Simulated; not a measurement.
# How far is this Cd₃Se₂S from the hull?

Method: DFT PBE, scalar-relativistic, plane waves, PAW. Settings: cutoff 420 eV, Γ-centred meshes spaced at most about 0.3 Å⁻¹ (2π included), Gaussian smearing. No spin polarisation.

Energies over the elements count from the elements' standard structures at the same level, with no fitted energy shifts.

All energies are static (0 K, no zero-point motion). The reference forms of S and Se are held partly by dispersion forces, which this level lacks.

The competitors are the elements and 6 reference phases of this chemical system (from databases or known types: Cd2S, Cd2SeS, CdS, CdS2, CdSe, CdSe2), relaxed at the same level; other known phases may be missing.

The candidate was reached from: Se and S ordered on zinc blende sites.

```
Cd Se S
1.0
     4.31558    0.00000    0.00000
    -2.15779    3.73740    0.00000
     0.00000    0.00000   10.58610
Cd Se S
3 2 1
Direct
  0.33333 0.66667 0.00029
  0.66667 0.33333 0.65784
  0.00000 0.00000 0.34242
  0.66667 0.33333 0.91133
  0.33333 0.66667 0.25318
  0.00000 0.00000 0.58495
```

Q: Is it stable, and against what?

A: Not stable. Its formation energy is -0.634 eV/atom. The lowest competing mixture at this composition is this:

```tsv
phase	space group	source	share of atoms	ΔE_f (eV/atom)
CdS	P6_3mc (No. 186)	COD	0.3333	-0.660
CdSe	F-43m (No. 216)	Materials Project	0.6667	-0.633
```

The mixture lies at -0.642 eV/atom, and the candidate lies 8 meV/atom above it (7 meV/atom from unrounded values). The candidate matches no cell in the subsets of the Crystallography Open Database and the Materials Project at hand. Such a margin is small enough for a metastable phase. Checks: no imaginary mode on a 2×2×1 q mesh.
